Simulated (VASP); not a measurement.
A run of VASP 6.6.1 is set up as follows.

The input INCAR:

```
PREC = Accurate
ENCUT = 520
EDIFF = 1E-7
ISMEAR = 0
SIGMA = 0.05
LREAL = F
LASPH = T
NELM = 100
ALGO = Normal
ISIF = 2
LWAVE = F
LCHARG = T
GGA = CA
LVHAR = T
KPAR = 8
```

File KPOINTS:

```
regular mesh
0
Gamma
  7 5 1
```

POSCAR

```
AlGaN2                                  
1.0
    3.1377822191      0.0000000000      0.0000000000
    0.0000000000      4.4374941700      0.0000000000
    0.0000000000      0.0000000000     24.8314029514
  Al              N               Ga            
     8    16     8
Direct
     0.0000000000000000    0.9992269409493540    0.9957925598538288
     0.5000000000000000    0.4996631221521726    0.0570071752633020
     0.0000000000000000    0.9997127288886452    0.1181485392443726
     0.5000000000000000    0.4994192558663678    0.1794998875934262
     0.0000000000000000    0.9994527537069807    0.2407348736381213
     0.5000000000000000    0.4996839574403639    0.3021349930986608
     0.0000000000000000    0.9995854720959932    0.3632929833762997
     0.5000000000000000    0.4991240172032503    0.4245145395566706
     0.0000000000000000    0.2544548845835058    0.0568297121869828
     0.5000000000000000    0.7581473820249147    0.9965490601823739
     0.0000000000000000    0.2533001424953235    0.1794398207267351
     0.5000000000000000    0.7536130184591051    0.1182604027181839
     0.0000000000000000    0.2534960542995069    0.3020258359598760
     0.5000000000000000    0.7531801001560611    0.2407946377844440
     0.0000000000000000    0.2581265527362732    0.4237592629405488
     0.5000000000000000    0.7543084605940219    0.3634743100744718
     0.0000000000000000    0.2466568558394781    0.5507902183018584
     0.5000000000000000    0.7437803584053725    0.4862981824935200
     0.0000000000000000    0.2478688502457060    0.6782688850840534
     0.5000000000000000    0.7473899953051698    0.6144169551670170
     0.0000000000000000    0.2476814921335612    0.8058245632234189
     0.5000000000000000    0.7480556196959418    0.7420079671387130
     0.0000000000000000    0.2439308840044738    0.9339963244241450
     0.5000000000000000    0.7469059586032907    0.8694623809995295
     0.0000000000000000    0.9989243965434431    0.4869508749482183
     0.5000000000000000    0.4989717264264391    0.5506429842822899
     0.0000000000000000    0.9989181834502110    0.6145363468664163
     0.5000000000000000    0.4994005420378784    0.6782402918866901
     0.0000000000000000    0.9994926484170475    0.7420482367181492
     0.5000000000000000    0.4991576802220242    0.8057189970634751
     0.0000000000000000    0.9991997106567170    0.8696087821855019
     0.5000000000000000    0.4991702543614058    0.9333369340187307
```

Potentials or basis: VASP PAW LDA potentials, release 64 (Al, N, Ga_d).

Command:

```sh
$ cat potpaw_LDA.64/Al/POTCAR potpaw_LDA.64/N/POTCAR potpaw_LDA.64/Ga_d/POTCAR > POTCAR
$ mpirun -np 8 vasp_std > vasp.out
```

What does it give for the largest force?

0.018 eV/Å.

Predict the band gap on the k mesh.

2.37 eV, direct.

Stress tensor (GPa, compression positive):
```
-3.88  0.00  0.00
 0.00 -2.75  0.00
 0.00  0.00  0.10
```

A hybrid or GW would open this gap; LDA tends to underestimate it.

The VASP run behind this (32 atoms in its input) needed 3.4 min of wall time on 8 MPI ranks of Intel Xeon Platinum 8488C (Sapphire Rapids). The host was shared, so the time is rough.
